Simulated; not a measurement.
A generator proposed this cell of CoSi₈Ni₃.

```
Co Si Ni
1.0
     3.85608    0.00000    0.00000
     0.00000    3.85608    0.00000
     0.00000    0.00000   10.90664
Co Si Ni
1 8 3
Direct
  0.50000 0.50000 0.00000
  0.50000 0.00000 0.87500
  0.00000 0.50000 0.12500
  0.50000 0.00000 0.37500
  0.00000 0.50000 0.62500
  0.50000 0.00000 0.12500
  0.00000 0.50000 0.37500
  0.50000 0.00000 0.62500
  0.00000 0.50000 0.87500
  0.00000 0.00000 0.75000
  0.00000 0.00000 0.25000
  0.50000 0.50000 0.50000
```

The calculation used DFT PBE, scalar-relativistic, plane waves, PAW. Cutoff 420 eV; k points 4×4×2 on the computed 12-atom cell (Γ-centred); Gaussian smearing, width 0.10 eV; collinear spin from starting moments 3.0 0.0 0.0 0.0 0.0 0.0 0.0 0.0 0.0 2.0 2.0 2.0 μB.

Energies over the elements count from the elements' standard structures at the same level, with no fitted energy shifts.

Question: Estimate its pressure, forces and energy as it stands.

Answer: The pressure is -2.2 GPa (the mean over three directions, positive in compression), the largest force is 0.52 eV/Å, and the energy is −0.39 eV/atom against the elements. The shortest distance is 2.36 Å.

Question: Is it a good guess?

Answer: A good one: relaxing gains under 0.1 eV/atom (the start's value is from the coarse mesh, so the gain is rough) in 8 ionic steps and ends at −0.41 eV/atom on the finer mesh. The symmetry stays P4/mmm (No. 123). The volume per atom shrinks by 2.4 %, from 13.5 to 13.2 Å³. The shortest distance goes from 2.36 Å (Co–Si and Si–Ni) to 2.32 Å (Co–Si). Conventional cell: a = 3.837 Å, c = 10.753 Å. Co is surrounded by 8 Si at 2.32 Å; Si on its first site has 2 Co at 2.32 Å, 2 Ni at 2.37 Å and 6 Si at 2.63–2.71 Å; around Ni on a site of symmetry 4mm lie 8 Si at 2.33–2.37 Å; 2 more sites not described.

The last run used a 10×10×4 mesh (in the run's order of axes) for its 12-atom cell and Gaussian smearing of 0.10 eV. Trial moments died out on the coarse mesh, so the last step has no spin; another magnetic start might hold. The relaxation can't lower the symmetry of the start, and the grade says only how near the guess is to its own end. Symmetry constrained the relaxation, so the result can be a saddle point.

Wall time of the runs with 12 atoms in the input, where recorded: PBE single point, 73 s; PBE cell relaxation (2 runs), 4 to 6.7 min each. They ran on one thread of Intel Xeon at 2.5 GHz (Skylake/Cascade Lake). Launch command: `dft run input.yaml --threads 1 --pin off --max-ram 2560MiB --backend cpu --events-out ev --progress --plain --runs-dir out`. The times give a sense of scale, and aren't a controlled comparison. The hosts were shared, and the program was a development build.
